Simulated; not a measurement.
Ga4Sb3As: competing structures

All numbers below come from DFT PBE, scalar-relativistic, plane waves, PAW. Settings: cutoff 420 eV, Γ-centred meshes spaced at most about 0.3 Å⁻¹, and about 0.25 Å⁻¹ or finer for metals (2π included), Gaussian smearing. No spin polarisation.

The zero of energy is the elements' standard structures at the same level; no fitted shifts are applied.

All energies are static (0 K, no zero-point motion). Larger cells and other orderings weren't all tried, so the list isn't exhaustive. The k mesh leaves some 4 meV/atom of noise in the energy of each metallic cell. Spin–orbit coupling, which can matter for Sb, is left out. The zero gap of Pmm2, P-4m2, P-43m may come from the functional, which often closes small gaps. The reference form of As is held partly by dispersion forces, which this level lacks.

Invented guesses were relaxed alike, and ends that match in structure were merged. ΔE counts from the first row. Coordination counts As or Sb atoms around Ga (for each partner element, those within 1.25 times its shortest distance or 1.15 times the sum of covalent radii, where it is the nearest in units of that sum or under 1.3). The ends were matched against large subsets of the Crystallography Open Database and the Materials Project, so a missing match doesn't prove that a structure is unreported.

| # | reached from | type and space group | atoms | Å³/atom | coordination | ΔE (meV/atom) | gap on mesh (eV) | in databases |
| --- | --- | --- | --- | --- | --- | --- | --- | --- |
| 1 | Sb and As ordered on zinc blende sites | Pmm2 (No. 25) | 8 | 28.3 | Ga 4 | 0 | 0.00 | no match |
| 2 | Sb and As ordered on zinc blende sites | P-4m2 (No. 115) | 8 | 28.4 | Ga 4 | 4 | 0.00 | no match |
| 3 | Sb and As ordered on zinc blende sites | P-43m (No. 215) | 8 | 28.4 | Ga 4 | 5 | 0.00 | no match |

The first two are tied within the noise. The first: Space group Pmm2 (No. 25), orthorhombic, a = 4.314 Å, b = 8.629 Å, c = 6.093 Å. Ga on a site of symmetry m is surrounded by 1 As at 2.51 Å and 3 Sb at 2.67–2.71 Å; Ga on a site of symmetry mm2 is surrounded by 4 Sb at 2.66–2.67 Å; Ga on a second site of symmetry mm2 is surrounded by 2 As at 2.56 Å and 2 Sb at 2.68 Å; Sb on a site of symmetry m is surrounded by 4 Ga at 2.66–2.68 Å; around As lie 4 Ga at 2.51–2.56 Å; 1 more site not described. Its energy over the elements is −0.20 eV/atom. A negative formation energy is needed for stability but isn't enough: competing phases decide. An observed structure of this formula, if there is one, may be missing.

```cif
data_structure
_symmetry_space_group_name_H-M 'Pmm2'
_symmetry_Int_Tables_number 25
_cell_length_a 4.3139
_cell_length_b 8.6289
_cell_length_c 6.0926
_cell_angle_alpha 90.000
_cell_angle_beta 90.000
_cell_angle_gamma 90.000
_cell_volume 226.79
loop_
_atom_site_label
_atom_site_type_symbol
_atom_site_symmetry_multiplicity
_atom_site_Wyckoff_symbol
_atom_site_fract_x
_atom_site_fract_y
_atom_site_fract_z
_atom_site_occupancy
Ga1 Ga 2 g 0.00000 0.76355 0.00855 1
Ga2 Ga 1 d 0.50000 0.50000 0.50796 1
Ga3 Ga 1 c 0.50000 0.00000 0.47595 1
Sb1 Sb 2 h 0.50000 0.75729 0.74984 1
Sb2 Sb 1 b 0.00000 0.50000 0.24987 1
As1 As 1 a 0.00000 0.00000 0.24946 1
```

The second: Space group P-4m2 (No. 115), tetragonal, a = 4.315 Å, c = 12.193 Å. Ga on its first site has 4 Sb at 2.67 Å; Ga on its second site has 2 As at 2.56 Å and 2 Sb at 2.67 Å; around Sb on a site of symmetry 2mm lie 4 Ga at 2.67 Å; around As lie 4 Ga at 2.56 Å; 1 more site not described. Counting As or Sb atoms around Ga, the first and the second both have Ga 4. Cells relaxed within their symmetry can be saddle points.
